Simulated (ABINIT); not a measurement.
# GaSI (R3m) in ABINIT: single point with PBE

Aim: the single point of GaSI with PBE.

Program: ABINIT 10.8.3 (patched build). These are calculated values, not measurements. Logs are shortened: lines on timing, memory, paths and dates and some standing lists are left out, and cuts for length are marked. The log counts tension as positive stress, the text compression.

## Step 1: The cell of the first run

The structure is trigonal, space group R3m (No. 160). The conventional cell has a = 4.132 Å, b = 4.132 Å, c = 20.323 Å, α = 90.00°, β = 90.00°, γ = 120.00°. Ga (site symmetry 3m) has 3 S at 2.68 Å and 1 I at 2.76 Å as nearest neighbours. S (site symmetry 3m) is surrounded by 3 Ga at 2.68 Å and 1 I at 2.80 Å. Around I (site symmetry 3m) lie 1 Ga at 2.76 Å and 1 S at 2.80 Å.

The cell was built by a generator and needn't be a form met in nature.

## Step 2: Single point, PBE (cell stretched)

run.abi

```
# Pseudopotentials
pp_dirpath "./"
pseudos "Ga.upf, S.upf, I.upf"

# Structure
acell 7.1822180911 7.1822180911 7.1822180886 Angstrom
rprim
     0.2876737353     0.1660885088     0.9432170637
    -0.2876737353     0.1660885088     0.9432170637
     0.0000000000    -0.3321770162     0.9432170640
ntypat 3
znucl 31 16 53
natom 3
typat 1 2 3
xred
     0.2721446800     0.2721446800     0.2721446800
     0.9986641500     0.9986641500     0.9986641500
     0.1364902300     0.1364902300     0.1364902300
chkprim 0
chksymtnons 0
tolsym 1.0e-6

# Plane-wave basis
ecut 40.0

# k points
kptopt 1
ngkpt 6 6 6
nshiftk 1
shiftk 0.0 0.0 0.0

# Exchange and correlation
ixc 11

# Bands and occupations
nband 17
occopt 3
tsmear 0.05 eV

# SCF cycle
nstep 100
tolvrs 1.0e-10

# Output
iomode 3
prtwf 0
prtden 0
prteig 0
prtebands 0
enunit 1
```

Potentials or basis: PseudoDojo NC SR PBE v0.4.1 standard.

Run with:

```sh
abinit run.abi > log 2>&1
```

run.abo:

```text
.Version 10.8.3 of ABINIT
 Symmetries : space group R3 m (#160); Bravais hR (rhombohedral)
================================================================================
 Values of the parameters that define the memory need of the present run
     intxc =       0    ionmov =       0      iscf =       7    lmnmax =       6
     lnmax =       6     mgfft =      80  mpssoang =       3    mqgrid =    3001
     natom =       3  nloc_mem =       1    nspden =       1   nspinor =       1
    nsppol =       1      nsym =       6    n1xccc =    2501    ntypat =       3
    occopt =       3   xclevel =       2
       mpw =        8194          nfft =      512000          nkpt =          32
================================================================================
================================================================================

--------------------------------------------------------------------------------
------------- Echo of variables that govern the present computation ------------
--------------------------------------------------------------------------------
 -outvars: echo values of preprocessed input variables --------
            acell      1.3572425169E+01  1.3572425169E+01  1.3572425164E+01 Bohr
              amu      6.97230000E+01  3.20660000E+01  1.26904470E+02
          chkprim           0
      chksymtnons           0
             ecut      4.00000000E+01 Hartree
           enunit           1
              ixc          11
         kptrlatt        6    0    0      0    6    0      0    0    6
          kptrlen      4.68531629E+01
            natom           3
            nband          17
            ngfft          80      80      80
             nkpt          32
            nstep         100
             nsym           6
           ntypat           3
           occopt           3
           prtden           0
        prtebands           0
           prteig           0
            prtwf           0
            rprim      2.8767373530E-01  1.6608850880E-01  9.4321706370E-01
                      -2.8767373530E-01  1.6608850880E-01  9.4321706370E-01
                       0.0000000000E+00 -3.3217701620E-01  9.4321706400E-01
          spgroup         160
           tolsym      1.00000000E-06
           tolvrs      1.00000000E-10
           tsmear      1.83746611E-03 Hartree
            typat      1  2  3
           xangst      1.8078646947E-17  2.9624437638E-09  5.5308431340E+00
                      -6.7089301305E-18  1.0871005811E-08  2.0296023267E+01
                      -1.9660148599E-17  1.4857708646E-09  2.7739144173E+00
            xcart      3.4163691456E-17  5.5982073771E-09  1.0451778769E+01
                      -1.2678040544E-17  2.0543223696E-08  3.8353925419E+01
                      -3.7152296447E-17  2.8077000199E-09  5.2419385455E+00
             xred      2.7214468000E-01  2.7214468000E-01  2.7214468000E-01
                       9.9866415000E-01  9.9866415000E-01  9.9866415000E-01
                       1.3649023000E-01  1.3649023000E-01  1.3649023000E-01
            znucl       31.00000   16.00000   53.00000

================================================================================

 chkinp: Checking input parameters for consistency.

================================================================================
== DATASET  1 ==================================================================

--- !DatasetInfo
iteration_state: {dtset: 1, }
dimensions: {natom: 3, nkpt: 32, mband: 17, nsppol: 1, nspinor: 1, nspden: 1, mpw: 8194, }
cutoff_energies: {ecut:  40.0, pawecutdg:  -1.0, }
electrons: {nelect:   2.60000000E+01, charge:   0.00000000E+00, occopt:   3.00000000E+00, tsmear:   1.83746611E-03, }
meta: {optdriver: 0, ionmov: 0, optcell: 0, iscf: 7, paral_kgb: 0, }
...

 Exchange-correlation functional for the present dataset will be:
  GGA: Perdew-Burke-Ernzerhof functional - ixc=11
  J.P.Perdew, K.Burke, M.Ernzerhof, PRL 77, 3865 (1996)

 Real(R)+Recip(G) space primitive vectors, cartesian coordinates (Bohr,Bohr^-1):
 R(1)=  3.9044302  2.2542239 12.8017430  G(1)=  0.1280597  0.0739353  0.0260381
 R(2)= -3.9044302  2.2542239 12.8017430  G(2)= -0.1280597  0.0739353  0.0260381
 R(3)=  0.0000000 -4.5084477 12.8017430  G(3)=  0.0000000 -0.1478706  0.0260381
 Unit cell volume ucvol=  6.7604416E+02 bohr^3
 Angles (23,13,12)=  3.34374741E+01  3.34374741E+01  3.34374742E+01 degrees

 getcut: wavevector=  0.0000  0.0000  0.0000  ngfft=  80  80  80
         ecut(hartree)=     40.000   => boxcut(ratio)=   2.07074

--- Pseudopotential description ------------------------------------------------
- pspini: atom type   1  psp file is ./Ga.upf
12 -101130 2 -1 1902                          pspcod,pspxc,lmax,lloc,mmax
     nproj     2     2     2

- pspini: atom type   2  psp file is ./S.upf
12 -101130 2 -1 1146                          pspcod,pspxc,lmax,lloc,mmax
     nproj     2     2     2

- pspini: atom type   3  psp file is ./I.upf
12 -101130 2 -1 1196                          pspcod,pspxc,lmax,lloc,mmax
     nproj     2     2     2

   1.37495449E+03                                ecore*ucvol(ha*bohr**3)
--------------------------------------------------------------------------------

================================================================================

--- !BeginCycle
iteration_state: {dtset: 1, }
solver: {iscf: 7, nstep: 100, nline: 4, wfoptalg: 0, }
tolerances: {tolvrs: 1.00E-10, }
...

     iter   Etot(hartree)      deltaE(h)  residm     vres2
 ETOT  1  -95.143890644267    -9.514E+01 5.090E-01 5.728E+04
 ETOT  2  -97.117199372194    -1.973E+00 9.512E-02 1.220E+05
 ETOT  3  -100.11522374109    -2.998E+00 5.514E-02 1.013E+04
 ETOT  4  -100.25920516091    -1.440E-01 1.209E-02 6.520E+03
 ETOT  5  -100.35948974912    -1.003E-01 5.712E-04 3.646E+03
 ETOT  6  -100.43502335079    -7.553E-02 1.017E-03 1.142E+03
 ETOT  7  -100.46053834337    -2.551E-02 3.357E-04 2.899E+02
 ETOT  8  -100.46770209408    -7.164E-03 7.209E-05 4.495E+01
 ETOT  9  -100.46842132494    -7.192E-04 1.208E-05 1.679E+01
 ETOT 10  -100.46887674942    -4.554E-04 1.359E-05 6.500E-02
 ETOT 11  -100.46887749049    -7.411E-07 9.720E-07 3.820E-03
 ETOT 12  -100.46887752683    -3.634E-08 1.795E-07 1.803E-04
 ETOT 13  -100.46887753041    -3.579E-09 2.521E-08 2.921E-05
 ETOT 14  -100.46887753085    -4.480E-10 4.249E-09 2.309E-06
 ETOT 15  -100.46887753088    -2.109E-11 6.952E-10 2.718E-07
 ETOT 16  -100.46887753087     5.741E-12 1.193E-10 2.304E-08
 ETOT 17  -100.46887753089    -1.569E-11 2.117E-11 1.159E-09
 ETOT 18  -100.46887753088     8.896E-12 3.460E-12 4.610E-11

 At SCF step   18       vres2   =  4.61E-11 < tolvrs=  1.00E-10 =>converged.

 Cartesian components of stress tensor (hartree/bohr^3)
  sigma(1 1)=  1.29610254E-04  sigma(3 2)= -1.86012003E-12
  sigma(2 2)=  1.29610262E-04  sigma(3 1)=  0.00000000E+00
  sigma(3 3)=  1.46947577E-04  sigma(2 1)=  0.00000000E+00

--- !ResultsGS
iteration_state: {dtset: 1, }
comment   : Summary of ground state results
lattice_vectors:
- [  3.9044302,   2.2542239,  12.8017430, ]
- [ -3.9044302,   2.2542239,  12.8017430, ]
- [  0.0000000,  -4.5084477,  12.8017430, ]
lattice_lengths: [  13.57243,   13.57243,   13.57243, ]
lattice_angles: [ 33.437,  33.437,  33.437, ] # degrees, (23, 13, 12)
lattice_volume:   6.7604416E+02
convergence: {deltae:  8.896E-12, res2:  4.610E-11, residm:  3.460E-12, diffor: null, }
etotal    :  -1.00468878E+02
entropy   :   0.00000000E+00
fermie    :   5.37845894E-02
cartesian_stress_tensor: # hartree/bohr^3
- [  1.29610254E-04,   0.00000000E+00,   0.00000000E+00, ]
- [  0.00000000E+00,   1.29610262E-04,  -1.86012003E-12, ]
- [  0.00000000E+00,  -1.86012003E-12,   1.46947577E-04, ]
pressure_GPa:  -3.9833E+00
xred      :
- [  2.7214E-01,   2.7214E-01,   2.7214E-01, Ga]
- [  9.9866E-01,   9.9866E-01,   9.9866E-01,  S]
- [  1.3649E-01,   1.3649E-01,   1.3649E-01,  I]
cartesian_forces: # hartree/bohr
- [ -8.10743336E-20,  -3.16619919E-13,   5.57117542E-03, ]
- [ -6.20254953E-19,   1.84298908E-12,  -3.24291436E-02, ]
- [  7.01329287E-19,  -1.52636916E-12,   2.68579682E-02, ]
force_length_stats: {min:   5.57117542E-03, max:   3.24291436E-02, mean:   2.16194291E-02, }
...

 Integrated electronic density in atomic spheres:
 ------------------------------------------------
 Atom  Sphere_radius  Integrated_density
    1        2.00000         10.67052217
    2        2.00000          3.77042503
    3        2.00000          2.83346813
================================================================================

 ----iterations are completed or convergence reached----

 Mean square residual over all n,k,spin=   13.527E-15; max=  34.596E-13
 reduced coordinates (array xred) for    3 atoms
       0.272144680000      0.272144680000      0.272144680000
       0.998664150000      0.998664150000      0.998664150000
       0.136490230000      0.136490230000      0.136490230000
 rms dE/dt=  3.1393E-01; max dE/dt=  4.1515E-01; dE/dt below (all hartree)
    1      -0.071321177281     -0.071321177281     -0.071321177281
    2       0.415149141899      0.415149141899      0.415149141899
    3      -0.343829228443     -0.343829228443     -0.343829228443

 cartesian coordinates (angstrom) at end:
    1      0.00000000000000     0.00000000296244     5.53084313399831
    2     -0.00000000000000     0.00000001087101    20.29602326673355
    3     -0.00000000000000     0.00000000148577     2.77391441733621

 cartesian forces (hartree/bohr) at end:
    1     -0.00000000000000    -0.00000000000032     0.00557117541914
    2     -0.00000000000000     0.00000000000184    -0.03242914364819
    3      0.00000000000000    -0.00000000000153     0.02685796822905
 frms,max,avg= 1.4157989E-02 3.2429144E-02   0.000E+00  0.000E+00  3.291E-08 h/b

 cartesian forces (eV/Angstrom) at end:
    1     -0.00000000000000    -0.00000000001628     0.28648135851989
    2     -0.00000000000000     0.00000000009477    -1.66757361400777
    3      0.00000000000000    -0.00000000007849     1.38109225548788
 frms,max,avg= 7.2803305E-01 1.6675736E+00   0.000E+00  0.000E+00  1.692E-06 e/A
 length scales= 13.572425168719 13.572425168719 13.572425163995 bohr
              =  7.182218091100  7.182218091100  7.182218088600 angstroms
 Fermi (or HOMO) energy (eV) =   1.46355   Average Vxc (eV)=  -8.18156
 Eigenvalues (   eV  ) for nkpt=  32  k points:
 kpt#   1, nband= 17, wtk=  0.00463, kpt=  0.0000  0.0000  0.0000 (reduced coord)
 -13.48933  -13.46826  -13.46826  -13.44245  -13.44245  -11.67046  -10.23709   -4.66896
  -0.36619   -0.36619    0.63694    1.20902    1.20902    1.36805    4.98182    5.85452
   5.85452
 prteigrs : prtvol=0 or 1, do not print more k-points.

--- !EnergyTerms
iteration_state     : {dtset: 1, }
comment             : Components of total free energy in Hartree
kinetic             :  6.96170920404997E+01
hartree             :  3.56662174027096E+01
xc                  : -2.79620915992762E+01
Ewald energy        : -5.13656215503045E+01
psp_core            :  2.03382349185597E+00
local_psp           : -9.35309608030190E+01
non_local_psp       : -3.49272687477390E+01
internal            : -1.00468809765273E+02
'-kT*entropy'       : -6.77656028084411E-05
total_energy        : -1.00468877530876E+02
total_energy_eV     : -2.73389743219283E+03
band_energy         : -7.05698707914857E+00
...

 Cartesian components of stress tensor (hartree/bohr^3)
  sigma(1 1)=  1.29610254E-04  sigma(3 2)= -1.86012003E-12
  sigma(2 2)=  1.29610262E-04  sigma(3 1)=  0.00000000E+00
  sigma(3 3)=  1.46947577E-04  sigma(2 1)=  0.00000000E+00

-Cartesian components of stress tensor (GPa)         [Pressure= -3.9833E+00 GPa]
- sigma(1 1)=  3.81326532E+00  sigma(3 2)= -5.47266207E-08
- sigma(2 2)=  3.81326557E+00  sigma(3 1)=  0.00000000E+00
- sigma(3 3)=  4.32334697E+00  sigma(2 1)=  0.00000000E+00

== END DATASET(S) ==============================================================
================================================================================

 -outvars: echo values of variables after computation  --------
            acell      1.3572425169E+01  1.3572425169E+01  1.3572425164E+01 Bohr
           etotal     -1.0046887753E+02
            fcart     -8.1074333587E-20 -3.1661991936E-13  5.5711754191E-03
                      -6.2025495296E-19  1.8429890769E-12 -3.2429143648E-02
                       7.0132928655E-19 -1.5263691576E-12  2.6857968229E-02
            rprim      2.8767373530E-01  1.6608850880E-01  9.4321706370E-01
                      -2.8767373530E-01  1.6608850880E-01  9.4321706370E-01
                       0.0000000000E+00 -3.3217701620E-01  9.4321706400E-01
           strten      1.2961025394E-04  1.2961026223E-04  1.4694757679E-04
                      -1.8601200287E-12  0.0000000000E+00  0.0000000000E+00
           xangst      1.8078646947E-17  2.9624437638E-09  5.5308431340E+00
                      -6.7089301305E-18  1.0871005811E-08  2.0296023267E+01
                      -1.9660148599E-17  1.4857708646E-09  2.7739144173E+00
             xred      2.7214468000E-01  2.7214468000E-01  2.7214468000E-01
                       9.9866415000E-01  9.9866415000E-01  9.9866415000E-01
                       1.3649023000E-01  1.3649023000E-01  1.3649023000E-01
 Calculation completed.
```

It took 9.2 min on 1 thread of Arm Neoverse V1, shared host; peak memory 0.29 GiB.

What came out:

```
Free energy                                           : -2733.8974 eV
Pressure                                              : -4.0 GPa
Largest force                                         : 1.668 eV/Å
Band gap on the k mesh                                : none (metal or under the smearing width)
Valence electrons inside the program's atomic spheres : Ga 10.67; S 3.77; I 2.83
```

Forces on the atoms (eV/Å):
```
Ga   0.000  0.000  0.286
S    0.000  0.000 -1.668
I    0.000  0.000  1.381
```

Stress tensor (GPa, compression positive):
```
-3.81  0.00  0.00
 0.00 -3.81  0.00
 0.00  0.00 -4.32
```
